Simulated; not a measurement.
Start of a relaxation of Ga5SiTe2:

```xyz
16
Lattice="-3.9100 3.9100 5.5200 3.9100 -3.9100 5.5200 3.9100 3.9100 -5.5200" Properties=species:S:1:pos:R:3 pbc="T T T"
Ga    1.1495    2.7605    3.7646
Ga    5.0595   -1.1495    1.7554
Ga   -1.1495    5.0595    3.7646
Ga    2.7605    1.1495    1.7554
Ga    2.7605   -1.1495    3.7646
Ga   -1.1495    2.7605    1.7554
Ga    1.1495    5.0595    1.7554
Ga    5.0595    1.1495    3.7646
Ga    0.0000    0.0000    0.0000
Ga    0.0000    0.0000    5.5200
Si    0.0000    0.0000    2.7600
Si    0.0000    0.0000    8.2800
Te    2.6510    1.2590    5.5200
Te    1.2590    2.6510    0.0000
Te    5.1690    1.2590    0.0000
Te   -1.2590    2.6510    5.5200
```

All numbers below come from an electronic-structure code, DFT PBE, scalar-relativistic, plane waves, PAW. Cutoff 420 eV, Gaussian smearing, Γ-centred meshes. Cell and atoms relax first on a coarse mesh, the cell is then made exact in the group found at 0.06 to 0.08 Å, and last on a converged mesh; the steps can't lower the symmetry of their start. No spin polarisation.

A guess keeps its type if space group and coordination stay and the shape of the cell changes little (axis ratios within about 15 %, angles within 6°); the volume may change.

Question: Does this structure survive the relaxation?

Answer: It keeps its type. The symmetry stays I4/mcm (No. 140). The volume per atom grows by 4.4 %, from 21.1 to 22.0 Å³. The shortest distance goes from 2.75 Å (Ga–Te) to 2.76 Å (Ga–Ga). The ratio c/a of the conventional cell changes by a factor of 1.00. Counting neighbours within 15 % of an atom's shortest distance, the start has Ga 6/8, Si 10, Te 8 and the end Ga 6/8, Si 10, Te 8.

Energies over the elements count from the elements' standard structures at the same level, with no fitted energy shifts.

Question: At what energy does it end?

Answer: +0.08 eV/atom. A positive value: parting into the elements would lower its energy.

The last run used a 6×6×6 mesh for its 16-atom cell and Gaussian smearing of 0.10 eV. These runs have no spin–orbit coupling, which can matter for Te. The reference form of Te is held partly by dispersion forces, which this level lacks. A structure relaxed within its symmetry needn't be a true minimum. Another cell of the same search, in P-42m, lies 157 meV/atom lower, so this cell isn't the stable form at this level.

In counts of neighbours, a slash parts the counts of unlike sites.

Cost: 3 of the runs behind this (PBE cell relaxation; inputs of 8 to 16 atoms) needed 44 s to 3.5 min of wall time each, on one thread of Intel Xeon 6975P-C (Granite Rapids). Launch command: `dft run input.yaml --threads 1 --pin off --max-ram 2560MiB --backend cpu --events-out ev --progress --plain --runs-dir out`. The hosts were shared, so the times are rough. The program was a development build.
